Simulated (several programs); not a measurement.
# What each method gives for MgSe (NiAs type)

MgSe (NiAs type), relaxed with r2SCAN in the unnamed code, was computed with several methods. It is hexagonal, P6_3/mmc (No. 194); conventional cell a = 3.846 Å, c = 6.416 Å, 20.55 Å³ an atom. Around Mg lie 6 Se at 2.74 Å; around Se lie 6 Mg at 2.74 Å. These are computed values for a spin-unpolarised cell that may be hypothetical; none is a measurement.

```yaml
crystal:
  lattice:
    - [3.84604, 0.00000, 0.00000]
    - [-1.92302, 3.33077, 0.00000]
    - [0.00000, 0.00000, 6.41603]
  atoms:
    - { symbol: Mg, position: [0.00000, 0.00000, 0.00000] }
    - { symbol: Mg, position: [0.00000, 0.00000, 0.50000] }
    - { symbol: Se, position: [0.33333, 0.66667, 0.25000] }
    - { symbol: Se, position: [0.66667, 0.33333, 0.75000] }
```

Gaps and times are for a single point on this cell; volume and bulk modulus come from each method's own relaxation or energy curve at fixed shape, which is too stiff where a cell has free coordinates or axes. Times are rough, from shared hosts (Arm Neoverse V1; Intel Xeon Platinum 8488C). A dagger marks a closed or tiny gap in a crystal that DFT finds insulating: a failure of the method or a wrong SCF state. A double dagger marks a value from a curve with shape and coordinates held. PM6 (MOPAC), PM7 (MOPAC), GFN1-xTB (tblite), GFN2-xTB (tblite) treat a cluster of cells at its zone centre, which samples few k points: where these miss a band edge, the gap comes out too large for that reason alone. Gaps from k meshes are read at a limited set of points (mesh, symmetry points, PBE's band edges), so each method's own least gap may be somewhat smaller. xTB and the PM methods were fitted mostly to molecules, and can miss a solid's gap by electronvolts. Minimal bases can be far off for gaps. Times of the plane-wave ladder aren't listed, since it ran on unlike processors and cards. GLLB-SC's gap includes the derivative discontinuity. G0W0 is at finite bands, cutoff and mesh. d marks a direct gap, i an indirect one (no mark: not told apart), a dash a value that wasn't computed or didn't pass its checks.

```csv
method,kind,gap (eV),own volume (Å³/atom),bulk modulus (GPa),atoms computed,processor time
light PBE (260 eV and a coarse mesh),light plane-wave,2.38 d,–,–,4,1.6 s
GFN1-xTB (tblite),tight binding,0.00†,20.95‡,48‡,cluster,–
PBE,semilocal,2.38 d,20.98,60‡,4,–
PBE/SZV (CP2K),small basis,0.63 i,–,–,4,–
GFN2-xTB (tblite),tight binding,1.07,–,–,cluster,–
PBE/DZVP (CP2K),small basis,2.29 d,–,–,4,–
PM7 (MOPAC),semi-empirical,2.44,–,–,cluster,–
r2SCAN,semilocal,3.13 i,20.55,66‡,4,–
PM6 (MOPAC),semi-empirical,2.39,–,–,cluster,–
PBE/single zeta (GPAW),small basis,2.26 i,–,–,4,–
GLLB-SC (GPAW),model potential,4.53,–,–,4,–
G0W0@r2SCAN (140 eV screening cutoff),many-body,3.93,–,–,4,–
G0W0@PBE (210 eV screening cutoff),many-body,3.68,–,–,4,–
```

Against r2SCAN (3.13 eV) and with closed or daggered gaps left aside, the nearest gap at the points sampled is that of G0W0@PBE (210 eV screening cutoff) (+0.55 eV) and the farthest that of PBE/SZV (CP2K) (-2.50 eV). r2SCAN is only a yardstick of convenience: semilocal gaps usually lie below measured ones, which GLLB-SC and hybrids aim to mend.

Volumes against r2SCAN's: PBE +2.1 %.

Spin-orbit coupling is left out.
